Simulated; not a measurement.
Computed with an electronic-structure code, DFT PBE, scalar-relativistic, plane waves, PAW, and for the lanthanide a 4f-in-core norm-conserving potential. All cells share a 690 eV cutoff and Γ-centred k meshes spaced at most about 0.3 Å⁻¹ (about 0.25 or finer for metals, 2π included). No spin polarisation.

Each guess is relaxed in cell and atoms at zero pressure, on a coarse mesh first where it starts far from rest and then on a converged one. The steps can't lower the symmetry of the start, but it can rise. Energies are static (0 K, no zero-point motion).

Two unrelaxed guesses for Ho3PRu:

A.

```
CELL_PARAMETERS angstrom
5.23425 0.00000 0.00000
0.00000 5.23425 0.00000
0.00000 0.00000 5.23425
ATOMIC_POSITIONS crystal
Ho 0.00000 0.50000 0.50000
Ho 0.50000 0.00000 0.50000
Ho 0.50000 0.50000 0.00000
P 0.50000 0.50000 0.50000
Ru 0.00000 0.00000 0.00000
```

B.

```
CELL_PARAMETERS angstrom
5.98942 0.00000 0.00000
-2.99471 5.18699 0.00000
0.00000 0.00000 4.17391
ATOMIC_POSITIONS crystal
Ho 0.50000 0.00000 0.00000
Ho 0.00000 0.50000 0.00000
Ho 0.50000 0.50000 0.00000
P 0.00000 0.00000 0.50000
Ru 0.00000 0.00000 0.00000
```

Question: Where do they end, and which end is lower?

Answer: A ends lower, by 205 meV/atom. A: Pm-3m at 28.7 Å³/atom → Pm-3m (antiperovskite type) at 26.7 Å³/atom; B: P6/mmm at 25.9 Å³/atom → P6/mmm at 28.4 Å³/atom. Counting Ho or Ru atoms around P (for each partner element, those within 1.25 times its shortest distance or 1.15 times the sum of covalent radii, where it is the nearest in units of that sum or under 1.3; a plus sign parts groups by distance over the sum of covalent radii), the end of A has P 6 and the end of B has P 2+12. End of A. Conventional cell: a = 5.111 Å. Ho has 2 P at 2.56 Å, 4 Ru at 3.61 Å and 8 Ho at 3.61 Å; around P lie 6 Ho at 2.56 Å; Ru is surrounded by 12 Ho at 3.61 Å. End of B. Conventional cell: a = 6.165 Å, c = 4.318 Å. Ho has 2 Ru at 3.08 Å and 4 Ho at 3.08 Å; P is surrounded by 2 Ru at 2.16 Å and 12 Ho at 3.76 Å; Ru is surrounded by 2 P at 2.16 Å and 6 Ho at 3.08 Å.

Ends held by symmetry can be saddle points. Neither end is the lowest form computed: that has the antiperovskite type, space group Pm-3m (No. 221) and lies 63 meV/atom below the better end. Some structure types and database cells were kept out of the candidates from the start, so a known form may be missing.

The lanthanide is trivalent by construction, without f bands, f moments or other valences.
